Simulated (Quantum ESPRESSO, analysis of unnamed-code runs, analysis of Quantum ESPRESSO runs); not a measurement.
# Substitutional Se in Si: charge-transition level against experiment (Quantum ESPRESSO), part 4 of 6

How near does this set-up come to the measured charge-transition level? Subject: substitutional Se in Si. Set-up: PBE, GBRV 1.5 PBE, 64-site cell, PBE lattice, k: the zone centre alone then 2x2x2 shifted, dielectric constants 11.7 and 11.7 (handbook). The model is a cell of 64 host atoms with 1 Si taken out and 1 Se put in. The level is the Fermi energy at which two charge states have equal formation energy, after a correction for the images of the charge. A local or semilocal functional is the cheapest first rung.

Quantum ESPRESSO 7.5; PBE, GBRV 1.5 PBE, 64-site cell, PBE lattice, k: the zone centre alone then 2x2x2 shifted, dielectric constants 11.7 and 11.7 (handbook).

So far: The structure; Relaxation, charge +2; Single point, charge +2; Relaxation, charge +1.

**5. Single point, charge +1**

This step: Quantum ESPRESSO plane-wave DFT, PBE, GBRV 1.5 PBE potentials; single point of a defect supercell.

File pw.in:

```
&CONTROL
  calculation = 'scf'
  prefix = 'pwscf'
  outdir = './tmp'
  pseudo_dir = './pseudo'
  tprnfor = .true.
  disk_io = 'low'
/
&SYSTEM
  ibrav = 0
  nat = 64
  ntyp = 2
  ecutwfc = 45
  ecutrho = 360
  nbnd = 133
  occupations = 'smearing'
  smearing = 'fd'
  degauss = 0.00073499
  nspin = 2
  starting_magnetization(1) = 0.125
  starting_magnetization(2) = 0.0833
  tot_magnetization = 1
  tot_charge = 1
  nosym = .true.
/
&ELECTRONS
  conv_thr = 6d-08
  electron_maxstep = 100
  mixing_beta = 0.3
/
ATOMIC_SPECIES
Si    28.0850 si_pbe_v1.uspp.F.UPF
Se    78.9710 se_pbe_v1.uspp.F.UPF
CELL_PARAMETERS angstrom
  10.9364688678    0.0000000000    0.0000000000
   0.0000000000   10.9364688678    0.0000000000
   0.0000000000    0.0000000000   10.9364688678
ATOMIC_POSITIONS crystal
Si    -0.0008332629   -0.0003638043    0.2485337783
Si    -0.0007307101    0.2488913187   -0.0007434329
[... 1 atom line left out ...]
Si     0.2391961615    0.2390688130    0.2389585598
[... 3 atom lines left out ...]
Se     0.3743688719    0.3747274654    0.3743744452
[... 5 atom lines left out ...]
Si     0.1226750937    0.3729436047    0.6261849306
Si     0.3726864858    0.1231252494    0.6262205788
[... 11 atom lines left out ...]
Si     0.2393049740    0.5098722154    0.5099033046
[... 3 atom lines left out ...]
Si     0.3765106194    0.6261204463    0.6262634320
[... 5 atom lines left out ...]
Si     0.6261828812    0.1232511551    0.3728415592
Si     0.6258994149    0.3728715693    0.1228824585
[... 3 atom lines left out ...]
Si     0.5096491103    0.2397673724    0.5097618785
[... 3 atom lines left out ...]
Si     0.6263662252    0.3766044752    0.6262629114
[... 2 atom lines left out ...]
Si     0.5094618821    0.5101183790    0.2392174767
[... 3 atom lines left out ...]
Si     0.6263034808    0.6263725171    0.3761349860
[... 10 atom lines left out ...]
Si     0.8746719524    0.8745969884    0.8744628205
K_POINTS automatic
2 2 2 1 1 1
```

File pp_potential.in:

```
&INPUTPP
  prefix = 'pwscf'
  outdir = './tmp'
  filplot = 'potential.dat'
  plot_num = 11
/
&PLOT
  nfile = 1
  filepp(1) = 'potential.dat'
  iflag = 3
  output_format = 6
  fileout = 'potential.cube'
/
```

Run with:

```console
$ OMP_NUM_THREADS=1 mpirun -n 4 pw.x -nk 2 -in pw.in > pw.out
$ OMP_NUM_THREADS=1 mpirun -n 4 pp.x -in pp_potential.in > pp_potential.out
```

Output:

```text
[banner, memory and clock lines left out]
          URL

     bravais-lattice index     =            0
     lattice parameter (alat)  =      20.6669  a.u.
     unit-cell volume          =    8827.3016 (a.u.)^3
     number of atoms/cell      =           64
     number of atomic types    =            2
     number of electrons       =       257.00 (up: 129.00, down: 128.00)
     number of Kohn-Sham states=          133
     kinetic-energy cutoff     =      45.0000  Ry
     charge density cutoff     =     360.0000  Ry
     scf convergence threshold =      6.0E-08
     mixing beta               =       0.3000
     number of iterations used =            8  plain     mixing
     Exchange-correlation= SLA  PW   PBE  PBE
                           (   1   4   3   4   0   0   0)

     celldm(1)=  20.666931  celldm(2)=   0.000000  celldm(3)=   0.000000
     celldm(4)=   0.000000  celldm(5)=   0.000000  celldm(6)=   0.000000

     crystal axes: (cart. coord. in units of alat)
               a(1) = (   1.000000   0.000000   0.000000 )
               a(2) = (   0.000000   1.000000   0.000000 )
               a(3) = (   0.000000   0.000000   1.000000 )

     reciprocal axes: (cart. coord. in units 2 pi/alat)
               b(1) = (  1.000000  0.000000  0.000000 )
               b(2) = (  0.000000  1.000000  0.000000 )
               b(3) = (  0.000000  0.000000  1.000000 )

     PseudoPot. # 1 for Si read from file:
     si_pbe_v1.uspp.F.UPF
     Pseudo is Ultrasoft + core correction, Zval =  4.0
     Generated by new atomic code, or converted to UPF format
     Using radial grid of  899 points,  6 beta functions with:
                l(1) =   0
                l(2) =   0
                l(3) =   1
                l(4) =   1
                l(5) =   2
                l(6) =   2
     Q(r) pseudized with  8 coefficients,  rinner =    0.900   0.900   0.900
                                                       0.900   0.900

     PseudoPot. # 2 for Se read from file:
     se_pbe_v1.uspp.F.UPF
     Pseudo is Ultrasoft + core correction, Zval =  6.0
     Generated by new atomic code, or converted to UPF format
     Using radial grid of  877 points,  6 beta functions with:
                l(1) =   0
                l(2) =   0
                l(3) =   1
                l(4) =   1
                l(5) =   2
                l(6) =   2
     Q(r) pseudized with  8 coefficients,  rinner =    1.300   1.300   1.300
                                                       1.300   1.300

     atomic species   valence    mass     pseudopotential
     Si                4.00    28.08500     Si( 1.00)
     Se                6.00    78.97100     Se( 1.00)

     Starting magnetic structure
     atomic species   magnetization
     Si              0.125
     Se              0.083

     No symmetry found

   Cartesian axes

     site n.     atom                  positions (alat units)
         1        Si     tau(   1) = (  -0.0008333  -0.0003638   0.2485338  )
         2        Si     tau(   2) = (  -0.0007307   0.2488913  -0.0007434  )
         3        Si     tau(   3) = (   0.2485146  -0.0006511  -0.0007453  )
         4        Si     tau(   4) = (   0.2391962   0.2390688   0.2389586  )
         5        Si     tau(   5) = (   0.1229392   0.1227277   0.3761667  )
         6        Si     tau(   6) = (   0.1228441   0.3763956   0.1227943  )
         7        Si     tau(   7) = (   0.3764200   0.1226201   0.1226355  )
         8        Se     tau(   8) = (   0.3743689   0.3747275   0.3743744  )
         9        Si     tau(   9) = (  -0.0002691  -0.0004233   0.7494177  )
        10        Si     tau(  10) = (  -0.0010228   0.2493560   0.4995574  )
        11        Si     tau(  11) = (   0.2493496  -0.0011622   0.4997960  )
[...]
60        Si     tau(  60) = (   0.7492656   0.7498909   0.7496355  )
        61        Si     tau(  61) = (   0.6248026   0.6248196   0.8749026  )
        62        Si     tau(  62) = (   0.6245713   0.8750187   0.6247450  )
        63        Si     tau(  63) = (   0.8744540   0.6252760   0.6247673  )
        64        Si     tau(  64) = (   0.8746720   0.8745970   0.8744628  )

     number of k points=     4  Fermi-Dirac smearing, width (Ry)=  0.0007
                       cart. coord. in units 2pi/alat
        k(    1) = (   0.2500000   0.2500000   0.2500000), wk =   0.2500000
        k(    2) = (   0.2500000   0.2500000  -0.2500000), wk =   0.2500000
        k(    3) = (   0.2500000  -0.2500000   0.2500000), wk =   0.2500000
        k(    4) = (   0.2500000  -0.2500000  -0.2500000), wk =   0.2500000

     Dense  grid:  1018357 G-vectors     FFT dimensions: ( 125, 125, 125)

     Smooth grid:   360093 G-vectors     FFT dimensions: (  90,  90,  90)

     Generating pointlists ...
     new r_m :   0.0883 (alat units)  1.8259 (a.u.) for type    1
     new r_m :   0.0966 (alat units)  1.9965 (a.u.) for type    2

     Initial potential from superposition of free atoms

     starting charge     257.9576, renormalised to     257.0000
     Starting wfcs are  256 randomized atomic wfcs

     Self-consistent Calculation

     iteration #  1     ecut=    45.00 Ry     beta= 0.30
     Davidson diagonalization with overlap
[...]
total energy              =    -648.58323055 Ry
     estimated scf accuracy    <       0.00000055 Ry

     total magnetization       =     1.00 Bohr mag/cell
     absolute magnetization    =     1.08 Bohr mag/cell

     iteration # 12     ecut=    45.00 Ry     beta= 0.30
     Davidson diagonalization with overlap
     ethr =  2.14E-10,  avg # of iterations =  6.0

     total energy              =    -648.58323072 Ry
     estimated scf accuracy    <       0.00000434 Ry

     total magnetization       =     1.00 Bohr mag/cell
     absolute magnetization    =     1.08 Bohr mag/cell

     iteration # 13     ecut=    45.00 Ry     beta= 0.30
     Davidson diagonalization with overlap
     ethr =  2.14E-10,  avg # of iterations =  4.0

     total energy              =    -648.58323124 Ry
     estimated scf accuracy    <       0.00000012 Ry

     total magnetization       =     1.00 Bohr mag/cell
     absolute magnetization    =     1.08 Bohr mag/cell

     iteration # 14     ecut=    45.00 Ry     beta= 0.30
     Davidson diagonalization with overlap
     ethr =  4.78E-11,  avg # of iterations =  3.0

     Magnetic moment per site  (integrated on atomic sphere of radius R)
     atom   1 (R=0.088)  charge=  1.7854  magn=  0.0037
     atom   2 (R=0.088)  charge=  1.7846  magn=  0.0037
     atom   3 (R=0.088)  charge=  1.7849  magn=  0.0037
     atom   4 (R=0.088)  charge=  1.7502  magn=  0.0446
     atom   5 (R=0.088)  charge=  1.7925  magn=  0.0008
     atom   6 (R=0.088)  charge=  1.7922  magn=  0.0008
     atom   7 (R=0.088)  charge=  1.7922  magn=  0.0008
     atom   8 (R=0.097)  charge=  3.8527  magn=  0.0292
     atom   9 (R=0.088)  charge=  1.7840  magn=  0.0001
     atom  10 (R=0.088)  charge=  1.7867  magn=  0.0018
[...]
atom  60 (R=0.088)  charge=  1.7842  magn=  0.0001
     atom  61 (R=0.088)  charge=  1.7875  magn=  0.0001
     atom  62 (R=0.088)  charge=  1.7873  magn=  0.0001
     atom  63 (R=0.088)  charge=  1.7875  magn=  0.0001
     atom  64 (R=0.088)  charge=  1.7843  magn=  0.0011

     End of self-consistent calculation

 ------ SPIN UP ------------

          k = 0.2500 0.2500 0.2500 ( 45013 PWs)   bands (ev):

    -8.3400  -5.5498  -5.1014  -5.0997  -4.9377  -4.5987  -4.5971  -4.4979
    -4.1625  -4.0724  -4.0708  -3.9379  -3.6971  -3.6961  -3.6437  -3.6264
    -3.6254  -3.4593  -3.4553  -3.4541  -3.2164  -2.9592  -2.9575  -2.8531
    -2.6233  -2.6226  -2.4592  -2.4406  -2.4398  -2.4187  -2.3940  -2.3935
    -1.5992  -0.9568  -0.9562  -0.8737  -0.8731  -0.8714  -0.7872  -0.7702
    -0.7699  -0.7456  -0.6815  -0.6805  -0.6485  -0.5662  -0.5651   0.0032
     0.1012   0.1591   0.1598   0.2121   0.2129   0.2160   0.9258   1.0748
     1.0755   1.3112   1.3283   1.3289   1.6872   1.6879   1.7193   2.0138
     2.0392   2.0395   2.0656   2.0741   2.0745   2.4274   2.4706   2.4720
     2.6311   2.6575   2.6580   2.7482   2.7489   2.7511   2.7534   2.7786
[...]
6.4231   6.9599   6.9607   7.0943   7.2966

          k = 0.2500 0.2500-0.2500 ( 45013 PWs)   bands (ev):

[...]
6.4215   6.9599   6.9604   7.0954   7.2961

          k = 0.2500-0.2500 0.2500 ( 45013 PWs)   bands (ev):

[...]
6.4207   6.9598   6.9603   7.0965   7.2957

          k = 0.2500-0.2500-0.2500 ( 45013 PWs)   bands (ev):

[...]
6.4213   6.9598   6.9605   7.0955   7.2959

 ------ SPIN DOWN ----------

          k = 0.2500 0.2500 0.2500 ( 45013 PWs)   bands (ev):

[...]
6.5581   6.9816   6.9824   7.1487   7.3417

          k = 0.2500 0.2500-0.2500 ( 45013 PWs)   bands (ev):

[...]
6.5570   6.9818   6.9820   7.1492   7.3414

          k = 0.2500-0.2500 0.2500 ( 45013 PWs)   bands (ev):

[...]
6.5563   6.9815   6.9821   7.1503   7.3411

          k = 0.2500-0.2500-0.2500 ( 45013 PWs)   bands (ev):

[...]
3.3167   3.3329   3.3848   3.3854   3.3925   3.5368   3.6742   3.6747
     3.7239   3.7644   3.7651   3.8014   3.8020   3.8412   4.0247   4.0589
     4.0594   4.0988   4.1321   4.1326   4.1604   4.1617   4.1776   4.3802
     4.4176   4.4177   4.4882   4.6538   4.6540   4.6824   4.7285   4.7887
     4.7894   4.9027   4.9032   5.2039   5.2042   5.2569   5.6836   5.6842
     6.5568   6.9815   6.9823   7.1493   7.3414

     the spin up/dw Fermi energies are     6.6972    5.9528 ev

!    total energy              =    -648.58323132 Ry
     estimated scf accuracy    <       0.00000005 Ry
     smearing contrib. (-TS)   =      -0.00000000 Ry
     internal energy E=F+TS    =    -648.58323132 Ry

     The total energy is F=E-TS. E is the sum of the following terms:
     one-electron contribution =     157.03255599 Ry
     hartree contribution      =      37.75690848 Ry
     xc contribution           =    -299.81819917 Ry
     ewald contribution        =    -543.55449662 Ry

     total magnetization       =     1.00 Bohr mag/cell
     absolute magnetization    =     1.08 Bohr mag/cell

     convergence has been achieved in  14 iterations

     Forces acting on atoms (cartesian axes, Ry/au):

     atom    1 type  1   force =    -0.00150247   -0.00153817    0.00211351
     atom    2 type  1   force =    -0.00156183    0.00193973   -0.00154898
     atom    3 type  1   force =     0.00228916   -0.00154751   -0.00154285
     atom    4 type  1   force =     0.00421811    0.00392675    0.00382996
     atom    5 type  1   force =    -0.00098174   -0.00051332    0.00174079
     atom    6 type  1   force =    -0.00079522    0.00136115   -0.00081085
     atom    7 type  1   force =     0.00126230   -0.00065729   -0.00035484
     atom    8 type  2   force =    -0.00007636   -0.00015727    0.00007970
     atom    9 type  1   force =    -0.00102760   -0.00054395    0.00074370
     atom   10 type  1   force =    -0.00145450    0.00046873   -0.00037007
[...]
atom   60 type  1   force =     0.00065611    0.00028933    0.00054248
     atom   61 type  1   force =    -0.00006221    0.00030561   -0.00124932
     atom   62 type  1   force =     0.00026622   -0.00112119    0.00012927
     atom   63 type  1   force =    -0.00096391   -0.00018601   -0.00005344
     atom   64 type  1   force =     0.00004588    0.00007251   -0.00014725

     Total force =     0.019799     Total SCF correction =     0.000444
```

Numbers from this step:

```
total moment                          : 1.000 μB
integral of the absolute spin density : 1.080 μB
```

(Part 4 of 6 ends here.)

[Logs are printed without paths, hosts, clocks, repeated set-up lines and the standing remarks that a program may print on its own settings, such as how far it seeks lower states.]

[Hosts, paths, dates, database ids (printed as entryN), source tags and the programs' standing remarks are cut or masked in the printed files.]

[For some hosts the program warned that the k-mesh of the response run may be too coarse for force constants and the static dielectric constant; such warnings are not shown here.]
